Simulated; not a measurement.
The calculation used DFT PBE, scalar-relativistic, plane waves, PAW. Settings: cutoff 420 eV, Γ-centred meshes spaced at most about 0.3 Å⁻¹, and about 0.25 Å⁻¹ or finer for metals (2π included), Gaussian smearing. Spin is collinear.

Temperature and zero-point effects are left out.

Compare these two cells of RuAuCl4, each relaxed at this level.

A. (parallel moments up to 0.4 μB)

```xyz
6
Lattice="3.6759 0.0000 0.0000 -1.8380 3.1834 0.0000 0.0000 0.0000 12.5693" Properties=species:S:1:pos:R:3 pbc="T T T"
Ru    0.0000    0.0000    0.0000
Au    0.0000    0.0000    6.2847
Cl    0.0000    2.1223    1.1784
Cl    1.8380    1.0611   11.3909
Cl    0.0000    2.1223    7.8326
Cl    1.8380    1.0611    4.7368
```

B. (parallel moments up to 0.6 μB)

```xyz
6
Lattice="3.5711 0.0000 0.0000 -1.6892 7.2709 0.0000 -0.0368 -3.6212 6.8308" Properties=species:S:1:pos:R:3 pbc="T T T"
Ru   -0.0184   -1.8106    3.4154
Au    0.0000    0.0000    0.0000
Cl    1.8640    3.3805    4.5516
Cl   -0.0190    0.2693    2.2792
Cl    0.0786    4.6719    2.0557
Cl    1.7665   -1.0221    4.7751
```

Question: Which form is favoured at zero pressure, and by what margin per atom?

Answer: B is lower, by 265 meV/atom. A has Ru and Au ordered on cadmium iodide sites, space group P-3m1 (No. 164), 24.5 Å³/atom and no gap on its mesh; B has space group P-1 (No. 2), 29.6 Å³/atom and no gap. Counting Cl atoms around Au and Ru (those within 1.25 times the shortest such distance or 1.15 times the sum of covalent radii), A has Ru 6, Au 6 and B has Ru 6, Au 2. In A, around Ru lie 6 Cl at 2.43 Å; around Au lie 6 Cl at 2.63 Å; Cl on its first site is surrounded by 3 Ru at 2.43 Å; 1 more site not described. In B, Ru is surrounded by 6 Cl at 2.37–2.38 Å; Au has 2 Cl at 2.30 Å; Cl on its first site is surrounded by 1 Au at 2.30 Å and 1 Ru at 2.37 Å; 1 more site not described. Origin: A, invented; B, invented, then shaken at random and relaxed again.

Weakly bound directions are ill-defined at this level, which has no dispersion term (P-3m1, P-1), and this can change margins and order among such cells. Spin–orbit coupling, which can matter for Au, is left out. Another magnetic order may lie lower. Cells relaxed within their symmetry can be saddle points.
